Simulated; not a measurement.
**Relaxing Sb₃Mo**

Level of theory: DFT r2SCAN, scalar-relativistic, plane waves, PAW. Cutoff 500 eV, Γ-centred k mesh, Gaussian smearing, no spin polarisation in the final step.

The start puts Sb₃Mo on the A15 structure type (Pm-3n, No. 223), with Mo in place of Si, Sb in place of Cr, at a guessed volume.

```yaml
crystal:
  lattice:
    - [5.88487, 0.00000, 0.00000]
    - [0.00000, 5.88487, 0.00000]
    - [0.00000, 0.00000, 5.88487]
  atoms:
    - { symbol: Sb, position: [0.00000, 0.50000, 0.25000] }
    - { symbol: Sb, position: [0.00000, 0.50000, 0.75000] }
    - { symbol: Sb, position: [0.25000, 0.00000, 0.50000] }
    - { symbol: Sb, position: [0.75000, 0.00000, 0.50000] }
    - { symbol: Sb, position: [0.50000, 0.75000, 0.00000] }
    - { symbol: Sb, position: [0.50000, 0.25000, 0.00000] }
    - { symbol: Mo, position: [0.00000, 0.00000, 0.00000] }
    - { symbol: Mo, position: [0.50000, 0.50000, 0.50000] }
```

Cell and atoms relax at zero pressure; the relaxation can't lower the symmetry of the start. After a coarse first stage the cell is made exact in the group found at 0.06 Å.

Formation energies are uncorrected and refer to the elements' standard structures at the same level.

**Question.** Which crystal results?

**Answer.** It keeps Pm-3n (No. 223). The result has the A15 structure. Conventional cell: a = 5.645 Å. Around Sb lie 2 Sb at 2.82 Å, 4 Mo at 3.16 Å and 8 Sb at 3.46 Å; around Mo lie 12 Sb at 3.16 Å.

```xyz
8
Lattice="5.6453 0.0000 0.0000 0.0000 5.6453 0.0000 0.0000 0.0000 5.6453" Properties=species:S:1:pos:R:3 pbc="T T T"
Sb    0.0000    2.8227    1.4113
Sb    0.0000    2.8227    4.2340
Sb    1.4113    0.0000    2.8227
Sb    4.2340    0.0000    2.8227
Sb    2.8227    4.2340    0.0000
Sb    2.8227    1.4113    0.0000
Mo    0.0000    0.0000    0.0000
Mo    2.8227    2.8227    2.8227
```

**Question.** What are its volume, energy, density and gap?

**Answer.** The volume per atom is 22.49 Å³, the density is 8.51 g/cm³ and the energy over the elements is 0.62 eV/atom. The gap on the 8×8×8 mesh is 0 eV (a metal).

The final run used a 8×8×8 mesh on its 8-atom cell and 0.10 eV smearing. For metals, differences of a few meV/atom aren't resolved. Spin–orbit coupling is left out. Symmetry constrained the relaxation, so the result can be a saddle point. The steps took roughly 6 core-minutes in all.